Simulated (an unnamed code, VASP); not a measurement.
InP3 in VASP and in the unnamed code

```
In P
1.0
    -2.71694    2.71694    2.71694
     2.71694   -2.71694    2.71694
     2.71694    2.71694   -2.71694
In P
1 3
Direct
  0.00000 0.00000 0.00000
  0.00000 0.50000 0.50000
  0.50000 0.00000 0.50000
  0.50000 0.50000 0.00000
```

Alike in both runs: task single point; functional PBE; k mesh 4 × 4 × 4; occupations gaussian, width 0.1 eV; no spin polarisation.

|  | VASP | unnamed code |
| --- | --- | --- |
| version | VASP 6.6.1 | unnamed code |
| potentials or method | VASP PAW PBE potentials, release 64 (In_d, P) | scalar-relativistic, plane waves, PAW |
| plane-wave cutoff (eV) | 520 | 420 |
| valence electrons in the cell | 28 | 28 |

```csv
,VASP,unnamed code,unnamed code less VASP
gap on the k mesh at the Fermi level (eV),none,none,-
pressure (GPa),-6.6,-6.6,+0.06
```

A gap of «none» marks a metal or a gap that the smearing closes.

Caveats: the k mesh is coarse (spacing up to 0.41 Å⁻¹), so the values aren't converged.

Time and hardware:

|  | VASP | unnamed code |
| --- | --- | --- |
| wall time | not given | 1.2 s |
| run on | 1 core | 1 thread |
| processor | Intel Xeon Platinum 8559C (Emerald Rapids) | Arm Neoverse V1 |
| launch command | `mpirun -np 1 vasp_std > vasp.out` | `dft run input.yaml --threads 1 --pin off --max-ram 2048MiB --backend cpu --events-out ev --progress --plain --runs-dir out` |

Each time is that of a single run on a shared host, so it is rough. A time includes anything else that the run computed. The unnamed code was a development build.
